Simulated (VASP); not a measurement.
Set up this calculation in VASP 6.6.1, as the native input.

| Property | Result |
| --- | --- |
| Task | single point |
| Functional | PBE |
| Potentials or basis | VASP PAW PBE potentials, release 64 (S, Na_pv) |
| Cutoff | 520 eV |
| k mesh | 8 × 8 × 8 |
| Occupations | fermi-dirac, width 0.02 eV |
| Spin | no spin polarisation |
| Dipole correction | no |
| Further INCAR settings | ALGO = Fast; EDIFF = 1e-06; NBANDS = 17 |

The structure of Na2S lies in POSCAR:

```
Na2S
1.0
   -0.0747121747      3.2554324508      3.2554324508
    3.2554324508     -0.0747121747      3.2554324508
    3.1807202761      3.1807202761      0.0000000000
S Na
1 2
Direct
    0.0000000000      0.0000000000      0.0000000000
    0.2533354748      0.2533354748      0.2466645252
    0.7466645252      0.7466645252      0.7533354748
```

The cell was built by a generator and needn't be a form met in nature.

The cell isn't the ideal one: shear_xy strain -4.6%.

One way to write it, as run:

INCAR

```
SYSTEM = Na2S
  ALGO = Fast
  EDIFF = 1E-6
  ENCUT = 520
  GGA = PE
  ISIF = 2
  ISMEAR = -1
  LASPH = .TRUE.
  LCHARG = .FALSE.
  LREAL = .FALSE.
  LWAVE = .FALSE.
  NBANDS = 17
  NELM = 100
  PREC = Accurate
  SIGMA = 0.02
```

KPOINTS

```
k-points
0
G
  8 8 8
  0 0 0
```

Potentials or basis: VASP PAW PBE potentials, release 64 (S, Na_pv).

Command:

```sh
$ cat potpaw_PBE.64/S/POTCAR potpaw_PBE.64/Na_pv/POTCAR > POTCAR
$ mpirun -np 1 vasp_std > vasp.out
```

Results of the run:

```json
{
 "Pressure": "0.8 GPa",
 "Largest force": "0.004 eV/Å",
 "Band gap on the k mesh": "2.46 eV, direct"
}
```

Wall time 2.5 min on 1 thread of AMD EPYC 7R13 Processor (Zen 3), with other jobs on the host, peak memory 0.22 GiB.
